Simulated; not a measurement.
Computed with DFT PBE, scalar-relativistic, plane waves, PAW. All cells share a 420 eV cutoff and Γ-centred k meshes spaced at most about 0.3 Å⁻¹ (2π included). No spin polarisation.

These are static total energies at zero pressure.

Problem. Which of these relaxed structures of TiSn2O6 is the lowest in energy?
A.

```xyz
9
Lattice="4.9643 -2.7493 0.0000 4.9643 2.7493 0.0000 -0.1390 0.0000 6.3149" Properties=species:S:1:pos:R:3 pbc="T T T"
Ti    4.9643    0.3150    0.0000
Sn    2.2555    1.2478    2.0629
Sn    7.5340    1.2478    4.2520
O     6.1743    1.3518    5.6650
O     5.5586   -0.7560    1.3495
O     7.8177   -0.6265    3.7239
O     1.9718   -0.6265    2.5910
O     3.6153    1.3518    0.6499
O     4.2309   -0.7560    4.9654
```

B.

```xyz
9
Lattice="7.4231 -1.5734 0.0000 7.4231 1.5734 0.0000 -0.1768 0.0000 4.9316" Properties=species:S:1:pos:R:3 pbc="T T T"
Ti    4.9252    0.0000    4.8051
Sn    9.7616    0.0000    0.0980
Sn   14.6911    0.0000    2.4518
O     6.3056    0.0000    3.4285
O    11.4828    0.0000    3.9844
O     1.2847    0.0000    3.9929
O    13.3210    0.0000    0.9039
O     3.3703    0.0000    0.9546
O     8.2934    0.0000    1.5731
```

Solution. B. The other, A, lies 151 meV/atom higher. Forms: B Cm; A C2. Counting O atoms around Sn and Ti (those within 1.25 times the shortest such distance or 1.15 times the sum of covalent radii, 1.27 where that leaves under three): B has Ti 6, Sn 6; A has Ti 4, Sn 4. Both come from invented guesses. Shaken at random and relaxed again, A came back. The lowest form computed isn't among them: it has space group C2 (No. 5), 12.6 Å³/atom and lies 4 meV/atom below the best shown.

Cells without such a test can be saddle points. Some types were kept out of the candidates beforehand, so the set may lack a known form.
